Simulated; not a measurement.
Theory: DFT PBE, scalar-relativistic, plane waves, PAW. All cells share a 420 eV cutoff and Γ-centred k meshes spaced at most about 0.3 Å⁻¹ (about 0.25 or finer for metals, 2π included). No spin polarisation.

These are static total energies at zero pressure.

Two forms of MgBeS₃ were relaxed alike.

A.

Space group Pm-3m (No. 221). a = 4.392 Å, b = 4.392 Å, c = 4.392 Å, α = 90.00°, β = 90.00°, γ = 90.00°
| atom | site | symmetry | x | y | z |
| --- | --- | --- | --- | --- | --- |
| Mg | 1b | m-3m | 0.5000 | 0.5000 | 0.5000 |
| Be | 1a | m-3m | 0.0000 | 0.0000 | 0.0000 |
| S | 3d | 4/mm.m | 0.5000 | 0.0000 | 0.0000 |

B.

Space group Cmmm (No. 65). a = 4.982 Å, b = 10.418 Å, c = 4.555 Å, α = 90.00°, β = 90.00°, γ = 90.00°
```json
{"atom": "Mg", "site": "2b", "symmetry": "mmm", "x": "0.5000", "y": "0.0000", "z": "0.0000"}
{"atom": "Be", "site": "2d", "symmetry": "mmm", "x": "0.0000", "y": "0.0000", "z": "0.5000"}
{"atom": "S", "site": "2c", "symmetry": "mmm", "x": "0.5000", "y": "0.0000", "z": "0.5000"}
{"atom": "S", "site": "4j", "symmetry": "m2m", "x": "0.5000", "y": "0.3111", "z": "0.5000"}
```

**Question.** Which form is favoured at zero pressure, and by what margin per atom?

**Answer.** A is lower, by 58 meV/atom. A has the cubic perovskite type, space group Pm-3m (No. 221), 16.9 Å³/atom and no gap on its mesh; B has space group Cmmm (No. 65), 23.6 Å³/atom and no gap. Counting S atoms around Be and Mg (those within 1.25 times the shortest such distance or 1.15 times the sum of covalent radii, 1.27 where that leaves under three; a plus sign parts nearer from farther groups; the shortest distance is added where it exceeds 1.18 times the sum of covalent radii), A has Mg 12 from 3.1 Å, Be 6 and B has Mg 2, Be 2+2. In A, Mg is surrounded by 12 S at 3.11 Å; Be is surrounded by 6 S at 2.20 Å; S is surrounded by 2 Be at 2.20 Å, 4 Mg at 3.11 Å and 8 S at 3.11 Å. In B, Mg has 2 S at 2.28 Å; around Be lie 2 S at 1.97 Å and 2 S at 2.49 Å; S on a site of symmetry mmm is surrounded by 2 Mg at 2.28 Å and 2 Be at 2.49 Å; 1 more site not described. Both come from invented guesses. Shaken at random and relaxed again, A falls into a cell with space group P1 (No. 1), 0.76 eV/atom lower and the lowest form computed, so it is a saddle point or a shallow minimum.

No dispersion correction is applied, so the spacing and binding between layers, chains or molecules are poorly described (Cmmm), and this can change margins and order among such cells. Cells without such a test can be saddle points. Some candidate types were left out of the draw beforehand, so a known form may be missing.
